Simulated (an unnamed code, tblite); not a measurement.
Lu₃AlAs₄: GFN1-xTB, run from Python

These are simulated results from tblite 0.8.0, not measurements. The cell was built from a prototype and was relaxed with r2SCAN in plane waves (unnamed code). It may be hypothetical. All runs are without spin polarisation.

It is cubic, Pm-3m (No. 221); a = 5.621 Å in the conventional setting, 22.20 Å³ an atom. Al has 6 As at 2.81 Å; As has 6 Lu at 2.81 Å; Lu has 6 As at 2.81 Å; As has 2 Al at 2.81 Å and 4 Lu at 2.81 Å.

tblite solves periodic systems at the zone centre alone, so the script builds a cluster of 2×2×2 conventional cells (64 atoms), which folds in a coarse mesh of k points.

run.py reads:

```python
import json
from ase import Atoms
from ase.build import make_supercell
from ase.units import Bohr, GPa, Hartree
from tblite.interface import Calculator

atoms = Atoms(['Al', 'As', 'Lu', 'As', 'Lu', 'As', 'Lu', 'As'],
              cell=[[5.62083828, 0.0, 0.0], [0.0, 5.62083828, 0.0], [0.0, 0.0, 5.62083828]],
              scaled_positions=[[0.0, 0.0, 0.0], [0.5, 0.5, 0.5], [0.5, 0.5, 0.0], [0.0, 0.0, 0.5], [0.5, 0.0, 0.5], [0.0, 0.5, 0.0], [0.0, 0.5, 0.5], [0.5, 0.0, 0.0]],
              pbc=True)
cluster = make_supercell(atoms, [[2, 0, 0], [0, 2, 0], [0, 0, 2]])
calc = Calculator('GFN1-xTB', cluster.numbers, cluster.positions / Bohr, lattice=cluster.cell[:] / Bohr, periodic=cluster.pbc)
calc.set('temperature', 0.02 / Hartree)
calc.set('max-iter', 150)
res = calc.singlepoint()
levels = res.get('orbital-energies') * Hartree
nv = round(res.get('orbital-occupations').sum() / 2)
cells = len(cluster) // len(atoms)
out = {'energy_per_cell': res.get('energy') * Hartree / cells, 'homo': levels[nv - 1], 'lumo': levels[nv],
       'stress': (-res.get('virial') * Hartree / cluster.get_volume() / GPa).tolist(), 'charges': res.get('charges')[:len(atoms)].tolist(), 'electrons': 2 * nv / cells}
json.dump(out, open('results.json', 'w'))
for key, value in out.items():
    print(key, value)
```

Command: `python run.py`.

What it printed:

```
------------------------------------------------------------
  cycle        total energy    energy error   density error
------------------------------------------------------------
      1     -105.0323602386  -1.0457572E+02   1.0150338E+00
      2      52.11466860298   1.5714703E+02   1.8214576E+00
      3     -86.27092232846  -1.3838559E+02   8.3895703E-01
      4     -108.4161060376  -2.2145184E+01   5.6404141E-01
      5     -107.1081815462   1.3079245E+00   4.5535639E-01
      6     -107.5604691310  -4.5228758E-01   4.4011197E-01
      7     -108.0734534536  -5.1298432E-01   4.1240796E-01
      8     -108.2493139634  -1.7586051E-01   4.0431610E-01
      9     -108.4410516811  -1.9173772E-01   3.9417417E-01
     10     -108.8973609477  -4.5630927E-01   3.6911692E-01
     11     -110.4536032338  -1.5562423E+00   2.7220709E-01
     12     -111.0827770133  -6.2917378E-01   2.2346807E-01
     13     -111.1703590455  -8.7582032E-02   2.1482515E-01
     14     -111.5039150721  -3.3355603E-01   1.7875399E-01
     15     -112.2845858011  -7.8067073E-01   2.9118527E-02
     16     -112.2531656272   3.1420174E-02   3.8587328E-02
     17     -112.2988587080  -4.5693081E-02   2.2235460E-02
     18     -112.2991480123  -2.8930429E-04   2.0990118E-02
     19     -112.3039470078  -4.7989955E-03   1.6013441E-02
     20     -112.3090169166  -5.0699088E-03   4.8245017E-03
     21     -112.3092219510  -2.0503434E-04   2.4243634E-03
     22     -112.3092455014  -2.3550425E-05   2.2897414E-03
     23     -112.3093224855  -7.6984123E-05   1.7830785E-03
     24     -112.3093992210  -7.6735497E-05   9.5651576E-04
     25     -112.3094239217  -2.4700700E-05   4.9136774E-04
     26     -112.3094306308  -6.7091109E-06   2.3259974E-04
     27     -112.3094318372  -1.2063476E-06   1.8657181E-04
     28     -112.3094310543   7.8280733E-07   2.0408610E-04
     29     -112.3094324230  -1.3686612E-06   7.3207388E-05
     30     -112.3094326126  -1.8958511E-07   3.1921691E-05
     31     -112.3094326393  -2.6681050E-08   1.8928263E-05
------------------------------------------------------------

energy_per_cell -382.01191571562305
homo -6.840405875257611
lumo -6.840405869798392
stress [[-18.056042722621015, -3.053772247062332e-06, -3.0537760487141943e-06], [-3.0537722468491033e-06, -18.05604287491655, -3.0537786980578497e-06], [-3.0537760483711743e-06, -3.0537786977379364e-06, -18.056043300755952]]
charges [-0.25298307033506495, -0.16906314856316695, 0.22773557727869553, -0.08705487277407098, 0.22773556615108737, -0.08705544283140054, 0.22773556291717223, -0.08705580137695035]
electrons 32.0
```

The cycle table is in hartree for the whole cluster, and the lines after it are in eV (the energy for one cell). The printed stress is in GPa and positive in compression, and the pressure is its mean diagonal.

GFN1-xTB gives no gap at the points read. On the same cell, plane-wave PBE (unnamed code, 4×4×4 k points and the special points) gives no gap (an overlap of 0.48 eV at the points read) and r2SCAN no gap (an overlap of 0.35 eV at the points read); on shared hosts these took about 20 and 40 core-seconds on the 8-atom cell. Spin-orbit coupling, left out in all these runs, can cut or reorder the gap by tenths of an eV, up to about 1 eV with Pb or Bi.

The same script was run on cells scaled at fixed shape and fractional coordinates:

| volume (Å³/atom) | energy (meV/atom) | pressure (GPa, positive in compression) | gap (eV) |
| --- | --- | --- | --- |
| 19.53 | -283.1 | -15.44 | 0.00 |
| 20.87 | -147.0 | -17.15 | 0.00 |
| 22.20 | 0.0 | -18.06 | 0.00 |
| 23.53 | 152.1 | -18.55 | 0.00 |
| 24.86 | 308.3 | -18.99 | 0.00 |

The minimum lies beyond the smallest of these volumes.

xTB was fitted mostly to molecules, and a small cluster samples few k points, so gaps, pressures and kinks along a curve can be far from a solid's.

The runs are scalar-relativistic, without spin-orbit coupling.
